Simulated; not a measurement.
## Structure search for Bi₃SbO₃

Level of theory: DFT PBE, scalar-relativistic, plane waves, PAW. Settings: cutoff 420 eV, Γ-centred meshes spaced at most about 0.3 Å⁻¹, and about 0.25 Å⁻¹ or finer for metals (2π included), Gaussian smearing. No spin polarisation.

The zero of energy is the elements' standard structures at the same level (O₂ as a molecule); no fitted shifts are applied.

All energies are static (0 K, no zero-point motion). Larger cells and other orderings weren't all tried, so the list isn't exhaustive. The k mesh leaves some 4 meV/atom of noise in the energy of each metallic cell. No dispersion correction is applied, so the spacing and binding between layers, chains or molecules are poorly described (P4mm at 20.9 Å³/atom, P4mm at 21.1 Å³/atom, P3m1), and this can change margins and order among such cells. These runs have no spin–orbit coupling, which can matter for Bi and Sb. Kohn–Sham gaps at this level usually fall short of measured ones. The missing spin–orbit coupling can work the other way here. The zero gap of P4mm at 20.9 Å³/atom, R3c, P4mm at 21.1 Å³/atom, R-3m may come from the functional, which often closes small gaps.

Invented guesses were relaxed alike, and ends that match in structure were merged. ΔE counts from the first row. Coordination counts O atoms around Bi and Sb (those within 1.25 times the shortest such distance or 1.15 times the sum of covalent radii; a plus sign parts nearer from farther groups; the shortest distance is added where it is long for a bond; a slash parts the counts of unlike sites).

```
#                                        reached from  type and space group  atoms  Å³/atom                                    coordination  ΔE (meV/atom)  gap on mesh (eV)
1  a relaxed cell, shaken at random and relaxed again            Pm (No. 6)     14     21.9  Bi 4/3+2/3+3/4+2 from 3.8 Å/6 from 3.8 Å, Sb 1              0              0.00
2  a relaxed cell, shaken at random and relaxed again            P1 (No. 1)     14     24.2                                  Bi 1+1/2, Sb 3             11              0.77
3                 a cell proposed by chemical analogy         P4mm (No. 99)      7     20.9                   Bi 1/4/4+4, Sb 4+4 from 4.0 Å             56              0.00
4                 a cell proposed by chemical analogy         R3c (No. 161)     14     22.0                                      Bi 2, Sb 3             58              0.00
5                                         random cell         P4mm (No. 99)      7     21.1                       Bi 4/4+4 from 4.1 Å, Sb 1             58              0.00
6                 a cell proposed by chemical analogy        P3m1 (No. 156)      7     22.4          Bi 3 from 3.5 Å/3+3, Sb 3+1 from 3.9 Å            115              0.00
7                                         random cell         R3m (No. 160)      7     26.6                         Bi 2+1, Sb 9 from 3.8 Å            141              0.67
8                                         random cell        R-3m (No. 166)      7     21.2                                    Bi 2+2, Sb 2            196              0.00
```

The lowest: Space group Pm (No. 6), monoclinic, a = 4.281 Å, b = 7.605 Å, c = 9.437 Å, β = 92.5°. Sb has 1 O at 2.04 Å and 2 Bi at 3.03–3.04 Å; around Bi on a site of symmetry m lie 3 O at 2.22–2.29 Å and 3 O at 2.53–2.60 Å; Bi on a second site of symmetry m has 3 O at 2.20–2.28 Å, 2 O at 2.55 Å and 1 O at 2.78 Å; Bi on a site of symmetry 1 has 4 O at 2.26–2.49 Å and 4 Bi at 3.47–3.66 Å; O on a site of symmetry 1 has 2 Bi at 2.26–2.29 Å, 2 Bi at 2.49–2.55 Å and 4 O at 2.78–2.91 Å; 5 more sites not described. Its energy over the elements is −0.73 eV/atom. Whether it is stable depends on the other phases of the system, which aren't compared here. An observed structure of this formula, if there is one, may be missing.

```
Sb Bi O
1.0
     4.28100    0.00000    0.00000
     0.00000    7.60470    0.00000
    -0.40670    0.00000    9.42858
Sb Bi O
2 6 6
Direct
  0.01569 0.27961 0.70111
  0.01569 0.72039 0.70111
  0.54539 0.00000 0.00992
  0.56363 0.50000 0.00105
  0.00885 0.24646 0.27115
  0.00885 0.75354 0.27115
  0.63188 0.00000 0.54168
  0.59579 0.50000 0.50422
  0.52716 0.23348 0.16266
  0.52716 0.76651 0.16266
  0.01493 0.00000 0.11929
  0.99763 0.50000 0.13532
  0.77416 0.72949 0.88210
  0.77416 0.27051 0.88210
```

The second: Space group P1 (No. 1), triclinic, a = 7.113 Å, b = 7.200 Å, c = 7.216 Å, α = 94.2°, β = 95.4°, γ = 111.9°. Around Sb on its first site lie 3 O at 1.97–2.01 Å; Sb on its second site is surrounded by 3 O at 1.97–1.98 Å; Bi on its first site is surrounded by 1 O at 2.40 Å and 1 O at 2.58 Å; O on its first site has 1 Sb at 2.01 Å, 1 Bi at 2.40 Å and 2 Bi at 2.63–2.73 Å; 10 more sites not described. The shortest distance is 2.04 Å (Sb–O) in the first and 1.97 Å (Sb–O) in the second. Cells relaxed within their symmetry can be saddle points.

Space group P1 (No. 1). a = 7.113 Å, b = 7.200 Å, c = 7.216 Å, α = 94.19°, β = 95.40°, γ = 111.88°
| atom | site | symmetry | x | y | z |
| --- | --- | --- | --- | --- | --- |
| Sb | 1a | 1 | 0.9840 | 0.9767 | 0.0083 |
| Sb | 1a | 1 | 0.5110 | 0.4954 | 0.4430 |
| Bi | 1a | 1 | 0.4313 | 0.8802 | 0.8490 |
| Bi | 1a | 1 | 0.9123 | 0.4149 | 0.8651 |
| Bi | 1a | 1 | 0.8268 | 0.0009 | 0.4407 |
| Bi | 1a | 1 | 0.3636 | 0.9396 | 0.4296 |
| Bi | 1a | 1 | 0.4588 | 0.3241 | 0.9076 |
| Bi | 1a | 1 | 0.9318 | 0.4349 | 0.3013 |
| O | 1a | 1 | 0.7871 | 0.0195 | 0.8141 |
| O | 1a | 1 | 0.7719 | 0.8221 | 0.1570 |
| O | 1a | 1 | 0.0452 | 0.7577 | 0.8741 |
| O | 1a | 1 | 0.5471 | 0.3283 | 0.2295 |
| O | 1a | 1 | 0.2873 | 0.5715 | 0.3366 |
| O | 1a | 1 | 0.3618 | 0.2543 | 0.5641 |

Some structure types and database cells were kept out of the candidates from the start, so a known form may be missing.
